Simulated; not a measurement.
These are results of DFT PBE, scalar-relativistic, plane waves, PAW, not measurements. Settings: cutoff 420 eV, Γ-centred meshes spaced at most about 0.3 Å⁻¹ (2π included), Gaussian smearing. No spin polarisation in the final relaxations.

All energies are static (0 K, no zero-point motion). All come from trial cells, and lower structures may exist.

Problem. Order these relaxed structures of Mg₃CdS₄ by energy, lowest first, with the energy over the lowest of them.
A. Space group P-4m2 (No. 115), tetragonal, a = 4.077 Å, c = 11.460 Å. Mg on a site of symmetry -4m2 has 4 S at 2.47 Å; around Mg on a site of symmetry 2mm lie 4 S at 2.47 Å; Cd has 4 S at 2.56 Å; S on its first site is surrounded by 2 Mg at 2.47 Å and 2 Cd at 2.56 Å; 1 more site not described.
B. Space group P4/mmm (No. 123), tetragonal, a = 3.752 Å, c = 10.632 Å. Around Mg on a site of symmetry 4mm lie 6 S at 2.61–2.70 Å; Mg on a site of symmetry 4/mmm is surrounded by 6 S at 2.59–2.65 Å; around Cd lie 6 S at 2.65–2.73 Å; S on a site of symmetry 4/mmm has 6 Mg at 2.61–2.65 Å; 2 more sites not described.

Solution. A (0 meV/atom), B (39 meV/atom). Forms: A Mg and Cd ordered on zinc blende sites, P-4m2; B Mg and Cd ordered on rock salt sites, P4/mmm. Counting S atoms around Cd and Mg (those within 1.25 times the shortest such distance or 1.15 times the sum of covalent radii): A has Mg 4, Cd 4; B has Mg 6, Cd 6.

With atoms moved at random, P4/mmm came back. Other cells relaxed within their symmetry can be saddle points. Some candidate types were left out of the draw beforehand, so a known form may be missing.

Cost: of two of the runs behind this (PBE cell relaxation; inputs of 8 atoms), the shorter took 1.7 min of wall time and the longer 2.7 min, on one thread of Intel Xeon at 2.5 GHz (Skylake/Cascade Lake). Launch command: `dft run input.yaml --threads 1 --pin off --max-ram 2560MiB --backend cpu --events-out ev --progress --plain --runs-dir out`. The hosts were shared with other jobs. The program was a development build.
